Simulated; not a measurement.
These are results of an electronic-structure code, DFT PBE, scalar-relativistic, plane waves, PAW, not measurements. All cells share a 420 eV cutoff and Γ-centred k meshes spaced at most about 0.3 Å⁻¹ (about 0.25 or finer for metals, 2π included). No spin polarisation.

All energies are static (0 K, no zero-point motion).

Compare these two cells of MgCd₅Se₆, each relaxed at this level.

A.

```cif
data_structure
_symmetry_space_group_name_H-M 'P-3m1'
_symmetry_Int_Tables_number 164
_cell_length_a 4.0307
_cell_length_b 4.0307
_cell_length_c 19.7672
_cell_angle_alpha 90.000
_cell_angle_beta 90.000
_cell_angle_gamma 120.000
_cell_volume 278.12
loop_
_atom_site_label
_atom_site_type_symbol
_atom_site_symmetry_multiplicity
_atom_site_Wyckoff_symbol
_atom_site_fract_x
_atom_site_fract_y
_atom_site_fract_z
_atom_site_occupancy
Mg1 Mg 1 a 0.00000 0.00000 0.00000 1
Cd1 Cd 2 d 0.33333 0.66667 0.83705 1
Cd2 Cd 2 d 0.66667 0.33333 0.66858 1
Cd3 Cd 1 b 0.00000 0.00000 0.50000 1
Se1 Se 2 d 0.66667 0.33333 0.92204 1
Se2 Se 2 c 0.00000 0.00000 0.75297 1
Se3 Se 2 d 0.33333 0.66667 0.58431 1
```

B.

```cif
data_structure
_symmetry_space_group_name_H-M 'P4/mmm'
_symmetry_Int_Tables_number 123
_cell_length_a 4.0322
_cell_length_b 4.0322
_cell_length_c 17.1361
_cell_angle_alpha 90.000
_cell_angle_beta 90.000
_cell_angle_gamma 90.000
_cell_volume 278.60
loop_
_atom_site_label
_atom_site_type_symbol
_atom_site_symmetry_multiplicity
_atom_site_Wyckoff_symbol
_atom_site_fract_x
_atom_site_fract_y
_atom_site_fract_z
_atom_site_occupancy
Mg1 Mg 1 c 0.50000 0.50000 0.00000 1
Cd1 Cd 2 g 0.00000 0.00000 0.83515 1
Cd2 Cd 2 h 0.50000 0.50000 0.33150 1
Cd3 Cd 1 b 0.00000 0.00000 0.50000 1
Se1 Se 1 a 0.00000 0.00000 0.00000 1
Se2 Se 2 h 0.50000 0.50000 0.16243 1
Se3 Se 2 g 0.00000 0.00000 0.33186 1
Se4 Se 1 d 0.50000 0.50000 0.50000 1
```

**Question.** Which arrangement of the elements on these sites is preferred, and by what margin?

**Answer.** They are level within the accuracy (1 meV/atom apart, with A the lower in these runs). The two share one framework of sites and differ in which element sits where. A has Mg and Cd ordered on rock salt sites, space group P-3m1 (No. 164), 23.2 Å³/atom and no gap on its mesh; B has Mg and Cd ordered on rock salt sites, space group P4/mmm (No. 123), 23.2 Å³/atom and no gap. Counting Se atoms around Cd and Mg (those within 1.25 times the shortest such distance or 1.15 times the sum of covalent radii), A and B both have Mg 6, Cd 6. Both come from invented guesses.

For metals, differences of a few meV/atom aren't resolved. The zero gap of P-3m1, P4/mmm may come from the functional, which often closes small gaps. Cells relaxed within their symmetry can be saddle points.
